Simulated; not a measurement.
All numbers below come from DFT PBE, scalar-relativistic, plane waves, PAW, and for the lanthanide a 4f-in-core norm-conserving potential. Settings: cutoff 660 eV, Γ-centred meshes spaced at most about 0.3 Å⁻¹ (2π included), Gaussian smearing. No spin polarisation in the final relaxations.

All energies are static (0 K, no zero-point motion). All come from trial cells, and lower structures may exist.

Problem. Which of these relaxed structures of PrCl3 is the lowest in energy?
A.

```cif
data_structure
_symmetry_space_group_name_H-M 'Pm-3m'
_symmetry_Int_Tables_number 221
_cell_length_a 4.4819
_cell_length_b 4.4819
_cell_length_c 4.4819
_cell_angle_alpha 90.000
_cell_angle_beta 90.000
_cell_angle_gamma 90.000
_cell_volume 90.03
loop_
_atom_site_label
_atom_site_type_symbol
_atom_site_symmetry_multiplicity
_atom_site_Wyckoff_symbol
_atom_site_fract_x
_atom_site_fract_y
_atom_site_fract_z
_atom_site_occupancy
Pr1 Pr 1 a 0.00000 0.00000 0.00000 1
Cl1 Cl 3 c 0.00000 0.50000 0.50000 1
```

B.

```cif
data_structure
_symmetry_space_group_name_H-M 'I4/mmm'
_symmetry_Int_Tables_number 139
_cell_length_a 4.6128
_cell_length_b 4.6128
_cell_length_c 8.3486
_cell_angle_alpha 90.000
_cell_angle_beta 90.000
_cell_angle_gamma 90.000
_cell_volume 177.64
loop_
_atom_site_label
_atom_site_type_symbol
_atom_site_symmetry_multiplicity
_atom_site_Wyckoff_symbol
_atom_site_fract_x
_atom_site_fract_y
_atom_site_fract_z
_atom_site_occupancy
Pr1 Pr 2 a 0.00000 0.00000 0.00000 1
Cl1 Cl 4 d 0.00000 0.50000 0.25000 1
Cl2 Cl 2 b 0.50000 0.50000 0.00000 1
```

C.

```cif
data_structure
_symmetry_space_group_name_H-M 'Fm-3m'
_symmetry_Int_Tables_number 225
_cell_length_a 7.0958
_cell_length_b 7.0958
_cell_length_c 7.0958
_cell_angle_alpha 90.000
_cell_angle_beta 90.000
_cell_angle_gamma 90.000
_cell_volume 357.28
loop_
_atom_site_label
_atom_site_type_symbol
_atom_site_symmetry_multiplicity
_atom_site_Wyckoff_symbol
_atom_site_fract_x
_atom_site_fract_y
_atom_site_fract_z
_atom_site_occupancy
Pr1 Pr 4 a 0.00000 0.00000 0.00000 1
Cl1 Cl 4 b 0.50000 0.00000 0.00000 1
Cl2 Cl 8 c 0.25000 0.75000 0.75000 1
```

D.

```cif
data_structure
_symmetry_space_group_name_H-M 'R32:H'
_symmetry_Int_Tables_number 155
_cell_length_a 6.6043
_cell_length_b 6.6043
_cell_length_c 10.5659
_cell_angle_alpha 90.000
_cell_angle_beta 90.000
_cell_angle_gamma 120.000
_cell_volume 399.10
loop_
_atom_site_label
_atom_site_type_symbol
_atom_site_symmetry_multiplicity
_atom_site_Wyckoff_symbol
_atom_site_fract_x
_atom_site_fract_y
_atom_site_fract_z
_atom_site_occupancy
Pr1 Pr 3 a 0.00000 0.00000 0.00000 1
Cl1 Cl 9 e 0.33333 0.32064 0.16667 1
```

Solution. D. It has space group R32 (No. 155); the next, B, with space group I4/mmm (No. 139), lies 0.30 eV/atom higher. Counting Cl atoms around Pr (those within 1.25 times the shortest such distance or 1.15 times the sum of covalent radii, 1.27 where that leaves under three), the lowest has Pr 6 and the next has Pr 12.

Cells relaxed within their symmetry can be saddle points. Some types were kept out of the candidates beforehand, so the set may lack a known form.

The lanthanide is trivalent by construction, without f bands, f moments or other valences.

Cost: 4 of the runs behind this (PBE cell relaxation; inputs of 4 atoms) needed 39 to 98 s of wall time each, on one thread of Intel Xeon at 2.5 GHz (Skylake/Cascade Lake). Launch command: `dft run input.yaml --threads 1 --pin off --max-ram 2560MiB --backend cpu --events-out ev --progress --plain --runs-dir out`. The hosts were shared, and the program was a development build.
